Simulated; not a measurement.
Level of theory: DFT, PBE, scalar-relativistic, no spin polarisation; plane waves to 420 eV with PAW datasets, 8×8×8 k-mesh, Gaussian smearing of 0.05 eV; PAW files: the program's generated set soft_2.

A crystal of composition XBr3, relaxed at this level of theory, gives this pattern between 10° and 80°.

Cu Kα1 powder pattern (kinematic, no thermal factors).
2θ (°) (relative intensity): 20.27 (4), 23.44 (2), 33.40 (100), 39.38 (2), 47.95 (18), 52.56 (1), 59.69 (36), 70.15 (11), 79.95 (16)

Which lattice and cell does the pattern come from?

Cubic, space group Fm-3m (No. 225), a = 7.583 Å, b = 7.583 Å, c = 7.583 Å, α = 90.00°, β = 90.00°, γ = 90.00°. The line positions fix the lattice at most, not the space group, and lines under 1 % of the strongest aren't listed; this is the group of the computed cell.

The calculation on XBr3, where X is one element, gave:

```
Band gap                                              : 1.79 eV
Smallest direct gap                                   : 1.79 eV
Bader charges                                         : X 1.99; Br -0.64, -0.68 e
f electrons (orthogonalised atomic orbitals)          : X 0.25
Formation energy from the elements (0 K, uncorrected) : -1.61 eV/atom
Bulk modulus (Birch–Murnaghan)                        : 48 GPa
Pressure derivative B0′                               : 4.6
Elastically stable                                    : no (eigenvalue of -7.5 GPa)
```

Sites: X on 4a, Br on 4b, Br on 8c.

Which element is X?
A. Pr
B. Ce
C. Cs
D. La

D. X is La, so the compound is LaBr3.

The start was a prototype's sites filled with these elements. The Crystallography Open Database lists the compound in space group P63/m, so this is a trial structure.

Kohn–Sham gaps of semilocal functionals lie under measured ones, often by a third or more. Spin–orbit coupling, which matters for such heavy elements, is left out. A displaced or strained copy of the relaxed cell lay 0.6 meV/atom lower, so the structure isn't a true minimum at this level.

Wall times with 4 atoms in the input, where recorded: PBE single point (9 runs), 1.6 to 15 s each; PBE elastic-constant run, 47 s. They ran on 2 threads of Arm Neoverse V2. Launch command: `dft run input.yaml --threads 2 --pin off --max-ram 2662MiB --backend cpu --events-out ev --progress --plain --runs-dir out`. The times give a sense of scale, and aren't a controlled comparison. The hosts were shared with other jobs. The program was a development build.
